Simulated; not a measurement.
Ribbons are cut from the relaxed WS2 monolayer (P-3m1, bond 2.43 Å, gap on the mesh 0.00 eV); N counts dimer lines (armchair) or zigzag chains, and the edge energy is per length, the mean of both edges over the sheet.

All numbers below come from DFT PBE, scalar-relativistic, plane waves, PAW.

Cutoff 420 eV, Gaussian smearing of 0.05 eV, energies at zero smearing, symmetry of each start kept, no spin polarisation.

```tsv
start	atoms	k mesh	edge energy (eV/Å)	period (Å)	gap on the mesh (eV)
zigzag, N = 3	9	1×1×28	0.022	3.176	0
armchair, N = 6	18	1×1×10	0.080	5.547	0.29
```

Spin-orbit coupling is left out, which matters for the bands of heavy elements.

Edges run without spin may have a lower magnetic state.

Timing: 3 timed runs behind this (PBE cell relaxation) needed 12 s to 7 min of wall time each, on 4 threads of Arm Neoverse V1 or Intel Xeon Platinum 8488C (Sapphire Rapids). Shared hosts; development build.
